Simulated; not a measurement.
A plane-wave DFT run (scalar-relativistic PAW potentials unless the input names others): input and command.

```yaml
crystal:
  lattice:
    - [0.0, 2.85018225, 2.85018225]
    - [2.85018225, 0.0, 2.85018225]
    - [2.85018225, 2.85018225, 0.0]
  atoms:
    - { symbol: K, position: [0.0, 0.0, 0.0] }
    - { symbol: Br, position: [0.5, 0.5, 0.5] }
    - { symbol: Br, position: [0.25, 0.25, 0.25] }
    - { symbol: Br, position: [0.75, 0.75, 0.75] }
basis:
  ecutwfc: 420
kpoints:
  mp_grid: { grid: [10, 10, 10] }
hamiltonian:
  xc: pbe
scf:
  occupations: { method: gaussian, width: 0.1 }
  max_iter: 75
output:
  forces: true
  eigenvalues: true
  stress: true
relax:
  adjacent_minimum: "off"
  f_tol: 0.01
  max_steps: 80
  cell: { stress_tol: 0.05 }
```

```bash
dft run input.yaml --threads 1 --pin off --max-ram 2560MiB --backend cpu --events-out ev --progress --plain --runs-dir out
```

Abridged log:
```
Basis set: ecut = 420 eV, 893 PW (Γ), exchange–correlation on 54×54×54 points (8 copies of the dense FFT grid, shifted against one another)
Bands: 19, of which v1, the nominal top of the filled ones, is band 15 counted from 1 (14 counted from 0)
Symmetry: 48 space group operations
k-points: 47 of 1000
SCF iter   1: F=—  HF=-9870.353533 eV  |F-HF|=—  |Δ(HF+E_count)|=         —  Δρ=9.69e-3  dr2=2.53e-2  ethr=1.77e-3  ⟨swp⟩=7.7  Hψ=5674  notcnv=0
SCF iter   2: F=—  HF=-9870.345784 eV  |F-HF|=—  |Δ(HF+E_count)|=   7.75e-3  Δρ=5.50e-3  dr2=8.57e-3  ethr=8.44e-5  ⟨swp⟩=2.3  Hψ=1813  notcnv=0
SCF iter   3: F=—  HF=-9870.342544 eV  |F-HF|=—  |Δ(HF+E_count)|=   3.24e-3  Δρ=8.31e-4  dr2=4.78e-4  ethr=2.86e-5  ⟨swp⟩=2.6  Hψ=1545  notcnv=0
SCF iter   4: F=—  HF=-9870.342414 eV  |F-HF|=—  |Δ(HF+E_count)|=   1.30e-4  Δρ=2.73e-4  dr2=3.04e-5  ethr=1.59e-6  ⟨swp⟩=2.6  Hψ=1620  notcnv=0
SCF iter   5: F=—  HF=-9870.342474 eV  |F-HF|=—  |Δ(HF+E_count)|=   5.93e-5  Δρ=7.45e-5  dr2=3.33e-6  ethr=1.01e-7  ⟨swp⟩=2.6  Hψ=1592  notcnv=0
SCF iter   6: F=—  HF=-9870.342473 eV  |F-HF|=—  |Δ(HF+E_count)|=   5.54e-7  Δρ=1.77e-5  dr2=2.76e-7  ethr=1.11e-8  ⟨swp⟩=2.7  Hψ=1539  notcnv=0
SCF iter   7: F=-9870.342473 eV  HF=-9870.342473 eV  |F-HF|=6.54e-9  |Δ(HF+E_count)|=   7.59e-8  Δρ=3.23e-6  dr2=7.78e-9  ethr=3.33e-10  ⟨swp⟩=8.0  Hψ=5160  notcnv=0
SCF 1 converged in 7 iterations: F = -9870.342473 eV  dr2 = 7.78e-9
relax step   1: F+E_penalty+E_count = -9870.34247299 eV  Δ(F+E_penalty+E_count) = +0.000e0 eV  max|allowed force component| = 1.041e-17 eV/Å  Δτ_max = 0.0000 Å  P = +188.760 GPa  Ω = 46.307 Å³  (7 SCF iters, dr2 threshold 1.00e-7 eV, accepted)
Crystal: 4 atoms, lattice volume = 53.415 Å³
Basis set: ecut = 420 eV, 1037 PW (Γ), exchange–correlation on 54×54×54 points (8 copies of the dense FFT grid, shifted against one another)
Initial density: handed on by an earlier stage of this run
Initial wavefunctions: those handed on with the density
SCF iter   1: F=—  HF=-9877.029824 eV  |F-HF|=—  |Δ(HF+E_count)|=         —  Δρ=8.45e-3  dr2=6.04e-2  ethr=2.02e-4  ⟨swp⟩=1.4  Hψ=6393  notcnv=0
   ...
SCF iter   5: F=-9889.225614 eV  HF=-9889.225614 eV  |F-HF|=1.77e-8  |Δ(HF+E_count)|=   1.92e-7  Δρ=3.41e-6  dr2=2.22e-8  ethr=3.74e-9  ⟨swp⟩=2.4  Hψ=1603  notcnv=0
SCF iter   6: F=-9889.225614 eV  HF=-9889.225614 eV  |F-HF|=1.74e-9  |Δ(HF+E_count)|=   2.44e-8  Δρ=9.35e-7  dr2=1.29e-9  ethr=7.38e-11  ⟨swp⟩=3.4  Hψ=3733  notcnv=0
SCF 14 converged in 6 iterations: F = -9889.225614 eV  dr2 = 1.29e-9
relax step  14: F+E_penalty+E_count = -9889.22561364 eV  Δ(F+E_penalty+E_count) = -5.638e-4 eV  max|allowed force component| = 4.279e-17 eV/Å  Δτ_max = 0.0000 Å  P = +0.009 GPa  Ω = 129.606 Å³  energy of the carried Pulay correction = -2.531e-3 eV  (6 SCF iters, dr2 threshold 7.20e-8 eV, accepted)
Basis set: ecut = 420 eV, 2637 PW (Γ), exchange–correlation on 80×80×80 points (8 copies of the dense FFT grid, shifted against one another)
SCF iter   1: F=—  HF=-9889.227699 eV  |F-HF|=—  |Δ(HF+E_count)|=         —  Δρ=1.01e-4  dr2=1.36e-6  ethr=8.21e-7  ⟨swp⟩=3.2  Hψ=7437  notcnv=0
SCF iter   2: F=—  HF=-9889.227715 eV  |F-HF|=—  |Δ(HF+E_count)|=   1.51e-5  Δρ=5.39e-5  dr2=3.81e-7  ethr=4.52e-9  ⟨swp⟩=2.2  Hψ=1608  notcnv=0
SCF iter   3: F=—  HF=-9889.227718 eV  |F-HF|=—  |Δ(HF+E_count)|=   3.76e-6  Δρ=1.71e-6  dr2=2.52e-9  ethr=1.27e-9  ⟨swp⟩=2.0  Hψ=1595  notcnv=0
SCF iter   4: F=—  HF=-9889.227718 eV  |F-HF|=—  |Δ(HF+E_count)|=   3.86e-9  Δρ=5.94e-7  dr2=4.53e-10  ethr=8.39e-12  ⟨swp⟩=2.0  Hψ=1576  notcnv=0
SCF iter   5: F=-9889.227718 eV  HF=-9889.227718 eV  |F-HF|=7.28e-12  |Δ(HF+E_count)|=  3.58e-10  Δρ=9.10e-8  dr2=2.41e-11  ethr=1.51e-12  ⟨swp⟩=2.1  Hψ=1375  notcnv=0
SCF iter   6: F=-9889.227718 eV  HF=-9889.227718 eV  |F-HF|=1.82e-12  |Δ(HF+E_count)|=  1.82e-12  Δρ=2.94e-8  dr2=3.37e-12  ethr=1.00e-12  ⟨swp⟩=3.4  Hψ=3553  notcnv=0
SCF 15 converged in 6 iterations: F = -9889.227718 eV  dr2 = 3.37e-12
SCF converged after 6 iterations
Free energy (F): -9889.227718 eV
Harris-Foulkes:  -9889.227718 eV  (|F-HF|=1.82e-12)
Internal energy: -9889.129444 eV  (E = F + TS)
E sigma→0 (E₀):  -9889.178581 eV
Entropy (-TS):   -0.098274 eV (-24.569 meV/atom)
Fermi energy:    2.053123 eV
--- Forces (eV/Å), atoms counted from 1 ---
  atom   1  K      0.00000000     0.00000000     0.00000000
  atom   2  Br     0.00000000     0.00000000     0.00000000
  atom   3  Br     0.00000000     0.00000000     0.00000000
  atom   4  Br     0.00000000     0.00000000     0.00000000
--- Stress (GPa, compression-positive) ---
        0.035714       0.000000       0.000000
        0.000000       0.035714       0.000000
        0.000000       0.000000       0.035714
  P = ⅓ Tr σ = 0.0357 GPa (0.357 kbar)
--- Relaxed structure (13 steps of the walk, 13 accepted, 2 SCFs on fresh bases) ---
  F+E_penalty+E_count = -9889.22771831 eV   max|allowed force component| = 4.337e-17 eV/Å   (the final SCF, on the basis selected at the relaxed cell)
  cell:  # Å, volume = 129.6064 Å³
    - [0.0, 4.01666377, 4.01666377]
    - [4.01666377, 0.0, 4.01666377]
    - [4.01666377, 4.01666377, 0.0]
  atoms:
    - { symbol: K, position: [0.0, 0.0, 0.0] }
    - { symbol: Br, position: [0.5, 0.5, 0.5] }
    - { symbol: Br, position: [0.25, 0.25, 0.25] }
    - { symbol: Br, position: [0.75, 0.75, 0.75] }
```

One setting here is unusual or wrong in general: a lattice far too small (lattice vectors times 0.700). For this cell it did little harm to the result, because the relaxation undid it: the run converged in 94 SCF iterations over all its steps (reference: 25) with an energy at zero smearing within 0.01 meV/atom of the reference's, a relaxed volume of 32.40 Å³/atom, pressure 0.04 GPa, largest force 0.000 eV/Å, no gap on the mesh. A reference run of the cell with lattice vectors 0.0000 4.0717 4.0717; 4.0717 0.0000 4.0717; 4.0717 4.0717 0.0000 Å and the atoms in their places converged, and the end of its own relaxation has a relaxed volume of 32.40 Å³/atom, pressure 0.04 GPa, largest force 0.000 eV/Å, no gap on the mesh.

Time: 61 s on 1 thread of Arm Neoverse V1, with other jobs on the host, peak memory 0.41 GiB.